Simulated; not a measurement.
Method: DFT PBE, scalar-relativistic, plane waves, PAW. Settings: cutoff 420 eV, Γ-centred meshes spaced at most about 0.3 Å⁻¹, and about 0.25 Å⁻¹ or finer for metals (2π included), Gaussian smearing. Spin is collinear.

These are static total energies at zero pressure.

Question: Order these relaxed structures of EuNbTe4 by energy, lowest first, with the energy over the lowest of them.
A.
(opposed, unequal moments (Eu +6.6, Nb -1.2 μB))
```
CELL_PARAMETERS angstrom
-3.41310 3.41310 3.55255
3.41310 -3.41310 3.55255
3.41310 3.41310 -3.55255
ATOMIC_POSITIONS crystal
Eu 0.50000 0.50000 0.00000
Nb 0.00000 0.00000 0.00000
Te 0.90537 0.40537 0.81075
Te 0.59463 0.09463 0.18925
Te 0.09463 0.90537 0.50000
Te 0.40537 0.59463 0.50000
```

B.
(parallel moments up to 7.1 μB)
```
CELL_PARAMETERS angstrom
0.00000 4.51559 4.51559
4.51559 0.00000 4.51559
4.51559 4.51559 0.00000
ATOMIC_POSITIONS crystal
Eu 0.00000 0.00000 0.00000
Nb 0.25000 0.25000 0.25000
Te 0.62446 0.62446 0.62446
Te 0.62446 0.62446 0.12662
Te 0.62446 0.12662 0.62446
Te 0.12662 0.62446 0.62446
```

C.
(parallel moments up to 7.1 μB)
```
CELL_PARAMETERS angstrom
8.16686 0.00000 0.00000
-4.08343 7.07271 0.00000
0.00000 0.00000 3.69906
ATOMIC_POSITIONS crystal
Eu 0.66667 0.33333 0.00000
Nb 0.00000 0.00000 0.00000
Te 0.33333 0.66667 0.00000
Te 0.70236 0.85118 0.50000
Te 0.14882 0.85118 0.50000
Te 0.14882 0.29764 0.50000
```

Answer: A (0 meV/atom), C (376 meV/atom), B (879 meV/atom). Forms: A I422; C P-6m2; B F-43m. Counting Te atoms around Eu and Nb (those within 1.25 times the shortest such distance or 1.15 times the sum of covalent radii; the shortest distance is added where it exceeds 1.18 times the sum of covalent radii): A has Eu 8, Nb 8; C has Eu 15 from 4.5 Å, Nb 6; B has Eu 12, Nb 12 from 3.7 Å. A holds Te–Te pairs (shortest 3.00 Å) (bonds between like non-metal atoms; other contacts aren't counted). All come from invented guesses.

These runs have no spin–orbit coupling, which can matter for Te. In such compounds of Eu a zero gap at this level may well be an artefact, since no Hubbard U is applied. Another magnetic order may lie lower. Cells relaxed within their symmetry can be saddle points. Some types were kept out of the candidates beforehand, so the set may lack a known form.
